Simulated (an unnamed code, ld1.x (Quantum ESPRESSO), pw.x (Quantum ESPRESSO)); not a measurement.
**Pt (Z = 78): does the TM potential hold in the solid?**

| Quantity | Value |
| --- | --- |
| Element | platinum (Pt) |
| Generator | ld1.x (Quantum ESPRESSO) 7.5 |
| Type | norm-conserving Troullier–Martins (Kleinman–Bylander form) |
| Functional | PBE |
| Relativity | scalar-relativistic |
| Frozen core | [Xe] 4f14 |
| Valence charge | 10 |
| Reference configuration | 5d9 6s1 6p0 |
| Partial waves | 6s (bound): rc 2.00 bohr; 6p (bound, empty): rc 2.80 bohr; 5d (bound): rc 2.10 bohr; 5f channel at -0.2 Ry: rc 2.90 bohr |
| Local potential | all-electron potential smoothed inside 1.95 bohr (lloc = -2) |
| Core correction | Bessel-smoothed model core inside 2.00 bohr |

Crystal test: sc Pt in pw.x 7.5, no spin, 12³ k-points, Fermi–Dirac smearing 0.01 Ry, cutoffs 70/280 Ry. The reference is all-electron LAPW (unnamed code) with the same functional, mesh and smearing; V0 and B0 come from Birch–Murnaghan fits to the pressures at five volumes. Errors are pseudo minus all-electron; Δ is the rms difference of the E(V) curves that follow from these fits, minima aligned, over ±6 % about the mean V0. Mesh and smearing are coarse, so the numbers serve the comparison and aren't converged zero-temperature values; the lattice is a test structure that the element need not adopt.

All-electron: a0 = 2.626 Å (V0 = 18.11 Å³/atom), B0 = 184.3 GPa.

Problem. How far does the potential miss the all-electron equation of state?

Solution. mean pressure error (GPa): -1.40; a0 (Å): 2.619; a0 error (%): -0.26; B0 error (%): -0.5; Δ (meV/atom): 5.8. The largest radius (2.90 bohr) exceeds half the bond length (2.49 bohr), so the spheres overlap, which is one possible source of error among others. The logarithmic derivative shows an extra or strongly shifted pseudo pole above the reference energy (s near 1.19 Ry).

```tsv
V (Å³/atom)	P all-electron (GPa)	P pseudo (GPa)
17.283	9.80	7.94
17.738	4.08	2.48
18.193	-0.80	-2.18
18.648	-4.96	-6.14
19.103	-8.49	-9.50
```

Problem. At the middle volume, how do free energy and pressure move when the wave cutoff is lowered (ecutrho kept at four times it)?

Solution.

| cutoff (Ry) | shift of F (meV/atom) | shift of P (GPa) |
| --- | --- | --- |
| 32 | +810.9 | -44.31 |
| 42 | +30.2 | -2.32 |
| 56 | +9.0 | -0.05 |

The run at the middle volume (84 k-points, 7 iterations) took about 13 s on one core of a shared host (Neoverse-V1, 32 threads, 247 GiB, load 27).
